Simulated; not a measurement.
This guess for Sn2Ge is about to be relaxed.

```cif
data_structure
_symmetry_space_group_name_H-M 'P-3m1'
_symmetry_Int_Tables_number 164
_cell_length_a 4.3900
_cell_length_b 4.3900
_cell_length_c 10.7600
_cell_angle_alpha 90.000
_cell_angle_beta 90.000
_cell_angle_gamma 120.000
_cell_volume 179.59
loop_
_atom_site_label
_atom_site_type_symbol
_atom_site_symmetry_multiplicity
_atom_site_Wyckoff_symbol
_atom_site_fract_x
_atom_site_fract_y
_atom_site_fract_z
_atom_site_occupancy
Sn1 Sn 2 c 0.00000 0.00000 0.87500 1
Sn2 Sn 2 d 0.33333 0.66667 0.79170 1
Ge1 Ge 2 d 0.33333 0.66667 0.54170 1
```

Method: DFT PBE, scalar-relativistic, plane waves, PAW. Cutoff 420 eV, Gaussian smearing, Γ-centred meshes. Cell and atoms relax first on a coarse mesh, the cell is then made exact in the group found at 0.06 to 0.08 Å, and last on a converged mesh; the steps can't lower the symmetry of their start. No spin polarisation.

A guess keeps its type if space group and coordination stay and the shape of the cell changes little (axis ratios within about 15 %, angles within 6°); the volume may change.

Problem. Does this structure survive the relaxation?

Solution. It keeps its type. The symmetry stays P-3m1 (No. 164). The volume per atom grows by 8.8 %, from 29.9 to 32.6 Å³. The shortest distance goes from 2.69 Å (Ge–Ge and Sn–Sn) to 2.69 Å (Ge–Ge). The ratio c/a of the conventional cell changes by a factor of 1.00. Counting neighbours within 15 % of an atom's shortest distance, the start has Ge 4, Sn 4 and the end Ge 4, Sn 4.

The zero of energy is the elements' standard structures at the same level; no fitted shifts are applied. The references include grey tin.

Problem. At what energy does it end?

Solution. +0.09 eV/atom. It can't be a ground state, since the elements alone are lower.

The last run used a 12×12×4 mesh (in the run's order of axes) for its 6-atom cell and Gaussian smearing of 0.10 eV. A structure relaxed within its symmetry needn't be a true minimum. Another cell of the same search, in P-3m1, lies 51 meV/atom lower, so this cell isn't the stable form at this level.

Run times: 3 of the runs behind this (PBE cell relaxation; inputs of 6 atoms) took 19 s to 3.6 min of wall time each, on one thread of Intel Xeon at 2.7 GHz. Launch command: `dft run input.yaml --threads 1 --pin off --max-ram 2560MiB --backend cpu --events-out ev --progress --plain --runs-dir out`. The hosts were shared, so the times are rough. The program was a development build.
